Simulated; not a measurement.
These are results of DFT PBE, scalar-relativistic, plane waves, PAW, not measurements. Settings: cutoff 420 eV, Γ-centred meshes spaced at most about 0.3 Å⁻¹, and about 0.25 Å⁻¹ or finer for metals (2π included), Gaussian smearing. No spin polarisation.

All energies are static (0 K, no zero-point motion).

Compare these two cells of TaMo₂C₃, each relaxed at this level.

1.

```
Ta Mo C
1.0
     3.04008    0.00000    0.00000
    -1.52004    2.63279    0.00000
     0.00000    0.00000   15.97104
Ta Mo C
2 4 6
Cartesian
  0.0000 0.0000 0.0000
  0.0000 0.0000 7.9855
  0.0000 1.7552 10.5843
  0.0000 1.7552 13.3723
  1.5200 0.8776 2.5988
  1.5200 0.8776 5.3867
  1.5200 0.8776 14.6426
  0.0000 1.7552 1.3284
  1.5200 0.8776 11.9783
  1.5200 0.8776 9.3139
  0.0000 1.7552 6.6571
  0.0000 1.7552 3.9928
```

2.

```
Ta Mo C
1.0
     2.95629    0.00000    0.00000
    -1.47815    2.56022    0.00000
     0.00000    0.00000    8.54692
Ta Mo C
1 2 3
Direct
  0.00000 0.00000 0.00000
  0.00000 0.00000 0.33521
  0.00000 0.00000 0.66479
  0.33333 0.66667 0.17540
  0.33333 0.66667 0.82460
  0.33333 0.66667 0.50000
```

Question: Which would you expect to be lower, and how large is the difference?

Answer: Cell 1 is lower, by 94 meV/atom. Cell 1 has space group P6_3/mmc (No. 194), 10.7 Å³/atom and no gap on its mesh; cell 2 has Ta and Mo ordered on tungsten carbide sites, space group P-6m2 (No. 187), 10.8 Å³/atom and no gap. Counting C atoms around Mo and Ta (those within 1.25 times the shortest such distance or 1.15 times the sum of covalent radii), cell 1 and cell 2 both have Ta 6, Mo 6. Both come from invented guesses.

These runs have no spin–orbit coupling, which can matter for Ta. Cells relaxed within their symmetry can be saddle points.
